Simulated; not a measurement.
**LiNbO3 — Nb-93 nuclear quadrupole resonance**

Cell: an entry of the Crystallography Open Database (COD) whose atoms were relaxed with PBE, the cell held.

Space group R-3:H (No. 148); a = 5.2120, c = 14.3560 Å, γ = 120.00°.

```
site  Wyckoff  site symmetry       x       y       z
  Li       6c             3.  0.0000  0.0000  0.6435
  Nb       6c             3.  0.0000  0.0000  0.8560
   O      18f              1  0.3615  0.9841  0.4223
```

One atom of each set is listed; the run and its k-mesh use a cell of 10 atoms with edges of 5.65, 5.65, 5.65 Å.

Computed with an electronic-structure code: DFT, PBE, plane waves and PAW, with spin–orbit coupling, 420 eV cutoff, Γ-centred 7×7×7 k-points, Fermi–Dirac smearing 0.02 eV.

Nb-93: I = 9/2, Q = -320.0 mb (year-2017 value). Static lattice, zero field.

Problem. Predict the zero-field Nb-93 lines of each site.

Solution. For I = 9/2 and η = 0 the lines are |C_Q|/24 times 1, 2, 3 and 4; η shifts the lowest up most.

| site | atoms | V_zz (10²¹ V/m²) | C_Q (MHz) | η | line frequencies (MHz) |
| --- | --- | --- | --- | --- | --- |
| Nb | 2 | 7.57 | -58.5 | 0.00 | 2.44, 4.88, 7.32, 9.76 |

An axis of threefold or higher order runs through Nb, so V_zz lies along it and η is zero.

Hardware: 4 threads of Intel Xeon Platinum 8488C (Sapphire Rapids) (x86_64; 16 cores open to the job, memory cap 8.0 GiB, no GPU), a shared host with a load of 0.4 a core. Wall time 32 s, CPU time 2 min, peak memory 1.5 GiB.
